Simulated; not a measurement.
Tubes are rolled from the relaxed SnGe monolayer (P3m1, bond 2.63 Å, gap on the mesh 0.21 eV), with Ge inside where it is buckled; atoms and period are relaxed, and energies count from the flat sheet.

All numbers below come from DFT PBE, scalar-relativistic, plane waves, PAW.

Cutoff 420 eV, Gaussian smearing of 0.05 eV, energies at zero smearing, symmetry of each start kept, no spin polarisation.

Order these by excess energy, lowest first.
A. (4,4)
B. (5,5)

B (37.0 meV/atom), A (49.1 meV/atom).

```json
{"start": "(4,4)", "atoms": "16", "k mesh": "1×1×18", "excess energy (meV/atom)": "49.1", "period (Å)": "4.375", "mean diameter (Å)": "9.73", "gap on the mesh (eV)": "0.25"}
{"start": "(5,5)", "atoms": "20", "k mesh": "1×1×18", "excess energy (meV/atom)": "37.0", "period (Å)": "4.378", "mean diameter (Å)": "12.13", "gap on the mesh (eV)": "0.20"}
```

Cost: 2 runs of about 51 core-minutes in all, on Intel Xeon Platinum 8259CL (Skylake/Cascade Lake) (shared hosts).